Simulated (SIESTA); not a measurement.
Crystal: NaPt2I.

```
Na Pt I
1.0
     3.93844   -1.69769    0.00000
     3.93844    1.69769    0.00000
    -3.80523    0.00000    6.47307
Na Pt I
1 2 1
Cartesian
  -1.9026 0.0000 3.2365
  3.6145 0.0000 1.4761
  0.4572 0.0000 4.9969
  0.0000 0.0000 0.0000
```

The cell was built by a generator and needn't be a form met in nature.

- Program: SIESTA 5.4.2
- Task: relaxation of cell and atoms
- Functional: PBE
- Potentials or basis: PseudoDojo 0.4 standard (PBE files)
- Basis: SZP (energy shift 0.002 Ry; radii capped at 9.5 bohr)
- Grid cutoff: 800 Ry
- Energy shift: 0.002 Ry
- k mesh: 7 × 7 × 3
- Occupations: fermi-dirac, width 0.05 eV
- Spin: no spin polarisation

At the start: pressure 47.8 GPa; volume 21.64 Å³/atom.

Q: How do energy, volume and symmetry change on relaxing?

A: Over 37 steps the energy falls by 1945.4 meV/atom and the volume is 28.77 Å³/atom (+33.0 %); space group C2/m (No. 12, to 0.05 Å).

The path:
```
step  energy change (eV)  largest force (eV/Å)  pressure (GPa)  volume (Å³)
   1              0.0000               10.9958           47.76        86.56
   2             -4.0396                4.2340           16.96        92.76
   3             -5.0975                2.0946            6.43        96.84
   4             -5.4924                1.1032            0.92       100.14
   5             -5.6193                0.7817           -1.43       102.03
   6             -5.7281                0.6521           -2.87       103.52
   7             -6.0284                0.6059           -3.68       106.19
   8             -6.1279                0.6660           -0.85       109.17
   9             -6.0168                0.1254           -2.84       108.62
  10             -6.1918                0.9824            0.05       108.94
  11             -6.2640                1.1717            0.61       108.50
  12             -6.7689                1.7603            3.07       104.21
  13             -7.1238                1.3883            5.38        99.58
  14             -7.2211                0.8247            6.20        98.32
  15             -7.3212                0.6059            5.47        99.58
  16             -7.6184                0.3981            2.32       106.83
  17             -7.6977                0.3542            1.14       112.37
  18             -7.7094                0.2569            0.96       113.88
  19             -7.7201                0.2160            0.64       115.53
  20             -7.7282                0.2005            0.32       116.76
  21             -7.7349                0.1278           -0.03       117.62
  22             -7.7382                0.0577           -0.16       117.68
  23             -7.7398                0.0785           -0.17       117.47
  24             -7.7413                0.1253           -0.16       117.25
  25             -7.7451                0.2137           -0.12       116.81
  26             -7.7521                0.3110           -0.07       116.25
  27             -7.7626                0.3307           -0.06       115.65
  28             -7.7693                0.2078           -0.02       115.28
  29             -7.7725                0.0835            0.10       115.20
  30             -7.7729                0.0101            0.09       115.45
  31             -7.7731                0.0204            0.06       115.58
  32             -7.7744                0.0501           -0.08       116.05
  33             -7.7769                0.0793           -0.21       116.47
  34             -7.7792                0.0867           -0.30       116.50
  35             -7.7809                0.0546           -0.21       115.91
  36             -7.7815                0.0123           -0.03       115.19
  37             -7.7816                0.0019            0.00       115.09
```

Final structure:
```cif
data_structure
_symmetry_space_group_name_H-M 'P 1'
_symmetry_Int_Tables_number 1
_cell_length_a 5.5405
_cell_length_b 5.5405
_cell_length_c 7.1512
_cell_angle_alpha 123.473
_cell_angle_beta 123.473
_cell_angle_gamma 40.391
_cell_volume 115.09
loop_
_atom_site_label
_atom_site_type_symbol
_atom_site_fract_x
_atom_site_fract_y
_atom_site_fract_z
_atom_site_occupancy
Na1 Na 0.00002 0.00002 0.50001 1
Pt1 Pt 0.67360 0.67360 0.35424 1
Pt2 Pt 0.32645 0.32645 0.64573 1
I1 I 0.99991 0.99991 0.00002 1
```

Caveat: short orbitals over semicore shells can move pressures by several GPa; the volume moved by over 15 %; the basis of atomic orbitals isn't converged, which shifts pressures, moduli and gaps.

The PBE cell relaxation behind this (4 atoms in its input) took 36 min of wall time on one thread of AMD EPYC 7B13 (Zen 3). The host was shared, so the time is rough.
